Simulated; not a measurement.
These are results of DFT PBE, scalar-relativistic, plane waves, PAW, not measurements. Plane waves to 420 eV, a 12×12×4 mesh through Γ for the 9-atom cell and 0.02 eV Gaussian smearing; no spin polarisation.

Formation energies are uncorrected and count from the elements' standard states at the same level.

Q: Suggest a trial structure for a trigonal semiconductor that holds Ti and 2 more elements, with a gap near 1.5 eV, a formation energy near −2.94 eV/atom and a density near 6.85 g/cm³, in a cell of 9 atoms. Its symmetry should be P-3m1 (No. 164).

A: HfTi2O6, space group P-3m1 (No. 164). Hf is surrounded by 8 O at 2.17–2.23 Å, 6 Hf at 3.51 Å and 6 Ti at 3.53 Å; Ti is surrounded by 1 O at 1.98 Å, 7 O at 2.11–2.13 Å, 9 Ti at 3.32–3.51 Å and 3 Hf at 3.53 Å; O on its first site is surrounded by 1 Ti at 1.98 Å, 3 Ti at 2.13 Å and 6 O at 2.41–2.43 Å; O on its second site has 3 Ti at 2.13 Å, 1 Hf at 2.23 Å and 6 O at 2.41–2.50 Å; 1 more site not described.

```
Hf Ti O
1.0
     3.51279    0.00000    0.00000
    -1.75639    3.04217    0.00000
     0.00000    0.00000    8.39608
Hf Ti O
1 2 6
Direct
  0.00000 0.00000 0.00000
  0.66667 0.33333 0.34373
  0.33333 0.66667 0.65627
  0.33333 0.66667 0.42032
  0.00000 0.00000 0.73390
  0.66667 0.33333 0.09207
  0.66667 0.33333 0.57968
  0.33333 0.66667 0.90793
  0.00000 0.00000 0.26610
```

* Volume per atom: 9.97 Å³
* Density: 6.85 g/cm³
* Energy over the elements: −2.937 eV/atom
* Gap on the 12×12×4 mesh of the 9-atom cell: 1.53 eV

The structure comes from a generated guess, relaxed at this level; another structure or a mixture of phases may lie lower. Other answers may fit too; this one was computed.

Spin–orbit coupling, which can matter for Hf, is left out. Kohn–Sham gaps at this level usually fall short of measured ones. A structure relaxed within its symmetry needn't be a true minimum.

Wall times with 9 atoms in the input, where recorded: PBE single point, 65 s; PBE cell relaxation (2 runs), 1.9 to 5.6 min each. They ran on one thread of Intel Xeon at 2.5 GHz (Skylake/Cascade Lake). Launch command: `dft run input.yaml --threads 1 --pin off --max-ram 2560MiB --backend cpu --events-out ev --progress --plain --runs-dir out`. The times give a sense of scale, and aren't a controlled comparison. The hosts were shared, and the program was a development build.
